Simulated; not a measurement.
Structure search for AlIn2Sb3

Computed with DFT PBE, scalar-relativistic, plane waves, PAW. All cells share a 420 eV cutoff and Γ-centred k meshes spaced at most about 0.3 Å⁻¹ (about 0.25 or finer for metals, 2π included). No spin polarisation.

Formation energies are uncorrected and refer to the elements' standard structures at the same level.

These are static total energies at zero pressure. Only the structures computed here compete, so a lower one can exist. For metals, differences of a few meV/atom aren't resolved. These runs have no spin–orbit coupling, which can matter for Sb. The zero gap of I-4m2, P3m1 at 34.3 Å³/atom may come from the functional, which often closes small gaps.

Invented guesses were relaxed alike, and ends that match in structure were merged. ΔE counts from the first row. Coordination counts Sb atoms around Al and In (those within 1.25 times the shortest such distance or 1.15 times the sum of covalent radii, 1.27 where that leaves under three; the shortest distance is added where it exceeds 1.18 times the sum of covalent radii; a slash parts the counts of unlike sites). The ends were matched against large subsets of the Crystallography Open Database and the Materials Project, so a missing match doesn't prove that a structure is unreported.

```csv
#,reached from,type and space group,atoms,Å³/atom,coordination,ΔE (meV/atom),gap on mesh (eV),in databases
1,Al and In ordered on zinc blende sites,I-4m2 (No. 119),6,34.2,"Al 4, In 4",0,0.00,no match
2,Al and In ordered on zinc blende sites,P3m1 (No. 156),6,34.3,"Al 4, In 4",6,0.00,no match
3,Al and In ordered on wurtzite sites,P3m1 (No. 156),12,34.3,"Al 4, In 4",16,0.00,no match
4,Al/In ordered on a cell of InSb,Pmm2 (No. 25),6,27.9,"Al 2, In 2",226,0.00,no match
5,Ce2CuGe3 type (P-6m2),P-6m2 (No. 187),6,26.6,"Al 5 from 3.1 Å, In 9 from 3.5 Å",243,0.00,no match
6,"Al/In ordered on a cell of InSb, changed on relaxing",Pmmm (No. 47),6,28.3,"Al 2, In 2",255,0.00,no match
7,Zr2Al3Cr type (R-3m),R-3m (No. 166),6,28.1,"Al 6, In 9 from 3.4 Å",269,0.00,no match
8,random cell,P4mm (No. 99),6,35.7,"Al 5, In 4/5 from 3.3 Å",325,0.00,no match
9,LaZn3Ni2 type (P6/mmm),P6/mmm (No. 191),6,31.0,"Al 12 from 4.1 Å, In 6",467,0.00,no match
10,random cell,P4/mmm (No. 123),6,32.1,"Al 2, In 2",540,0.00,no match
```

The lowest: Space group I-4m2 (No. 119), tetragonal, a = 4.588 Å, c = 19.519 Å. Al has 4 Sb at 2.73 Å; In is surrounded by 4 Sb at 2.85–2.86 Å; Sb on a site of symmetry 2mm has 2 Al at 2.73 Å and 2 In at 2.86 Å; Sb on a site of symmetry -4m2 is surrounded by 4 In at 2.85 Å. Its energy over the elements is −0.13 eV/atom. It lies below the elements, which doesn't yet make it stable against other compounds or structures. An observed structure of this formula, if there is one, may be missing.

```cif
data_structure
_symmetry_space_group_name_H-M 'I-4m2'
_symmetry_Int_Tables_number 119
_cell_length_a 4.5883
_cell_length_b 4.5883
_cell_length_c 19.5186
_cell_angle_alpha 90.000
_cell_angle_beta 90.000
_cell_angle_gamma 90.000
_cell_volume 410.91
loop_
_atom_site_label
_atom_site_type_symbol
_atom_site_symmetry_multiplicity
_atom_site_Wyckoff_symbol
_atom_site_fract_x
_atom_site_fract_y
_atom_site_fract_z
_atom_site_occupancy
Al1 Al 2 b 0.50000 0.50000 0.00000 1
In1 In 4 e 0.50000 0.50000 0.33677 1
Sb1 Sb 4 f 0.00000 0.50000 0.07575 1
Sb2 Sb 2 d 0.50000 0.00000 0.25000 1
```

The second: Space group P3m1 (No. 156), trigonal, a = 4.592 Å, c = 11.265 Å. Around Al lie 4 Sb at 2.69–2.77 Å; around In on its first site lie 4 Sb at 2.84–2.88 Å; around In on its second site lie 4 Sb at 2.84–2.86 Å; Sb on its first site has 3 Al at 2.77 Å and 1 In at 2.88 Å; 2 more sites not described. Counting Sb atoms around Al and In, the first and the second both have Al 4, In 4. Cells relaxed within their symmetry can be saddle points.

Space group P3m1 (No. 156). a = 4.592 Å, b = 4.592 Å, c = 11.265 Å, α = 90.00°, β = 90.00°, γ = 120.00°
```csv
atom,site,symmetry,x,y,z
Al,1b,3m.,0.3333,0.6667,0.6670
In,1a,3m.,0.0000,0.0000,0.9941
In,1c,3m.,0.6667,0.3333,0.3379
Sb,1a,3m.,0.0000,0.0000,0.7388
Sb,1b,3m.,0.3333,0.6667,0.4280
Sb,1c,3m.,0.6667,0.3333,0.0841
```

Some types were kept out of the candidates beforehand, so the set may lack a known form.
